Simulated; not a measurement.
# InGaN2: the cost of one run

Program: an electronic-structure code. Level of theory: reference: DFT, PBE, plane waves, PAW. These are calculated values, not measurements.

1 further run of the same task is left out (for a known fault of the program).

**1. Starting point**

The structure is trigonal, space group R3m (No. 160). Conventional cell: a = 3.354 Å, b = 3.354 Å, c = 16.571 Å, α = 90.00°, β = 90.00°, γ = 120.00°. Ga (site symmetry 3m) is surrounded by 4 N at 1.92 to 2.03 Å. In (site symmetry 3m) is surrounded by 4 N at 2.11 to 2.17 Å. Around N (site symmetry 3m) lie 3 Ga at 2.03 Å and 1 In at 2.17 Å. N (site symmetry 3m) is surrounded by 1 Ga at 1.92 Å and 3 In at 2.11 Å.

Coordinates:

```cif
data_structure
_symmetry_space_group_name_H-M 'R3m:H'
_symmetry_Int_Tables_number 160
_cell_length_a 3.3543
_cell_length_b 3.3543
_cell_length_c 16.5706
_cell_angle_alpha 90.000
_cell_angle_beta 90.000
_cell_angle_gamma 120.000
_cell_volume 161.46
loop_
_atom_site_label
_atom_site_type_symbol
_atom_site_symmetry_multiplicity
_atom_site_Wyckoff_symbol
_atom_site_fract_x
_atom_site_fract_y
_atom_site_fract_z
_atom_site_occupancy
Ga1 Ga 3 a 0.00000 0.00000 0.00103 1
In1 In 3 a 0.33333 0.66667 0.16719 1
N1 N 3 a 0.33333 0.66667 0.29825 1
N2 N 3 a 0.00000 0.00000 0.11685 1
```

**2. The reference run**

File input.yaml:

```yaml
crystal:
  lattice:
    - [1.6771431268, 0.9682990357, 5.5235297027]
    - [-1.6771431268, 0.9682990357, 5.5235297027]
    - [0.0, -1.9365980714, 5.5235297027]
  atoms:
    - { symbol: Ga, position: [0.9989676314, -0.0010323686, -0.0010323686] }
    - { symbol: In, position: [0.4994718088, 0.4994718088, 0.4994718088] }
    - { symbol: "N", position: [0.3684123773, 0.3684123773, 0.3684123773] }
    - { symbol: "N", position: [0.8831481825, 0.8831481825, 0.8831481825] }
kpoints:
  mp_grid: { grid: [6, 6, 6] }
hamiltonian:
  xc: pbe
scf:
  occupations: { method: fixed }
  n_extra_bands: 5
output:
  forces: true
  stress: true
  eigenvalues: true
  write_density: true
  write_potential: true
  elf: true
  volumetric_format: npy
```

Started as:

```bash
dft run input.yaml --threads 4 --pin off --max-ram 3686MiB --backend cpu --events-out ev --progress --plain --runs-dir out
```

What time and memory should one allow on 4 threads of Arm Neoverse N1, shared host?

About 2.9 s, with a peak of 0.39 GiB.
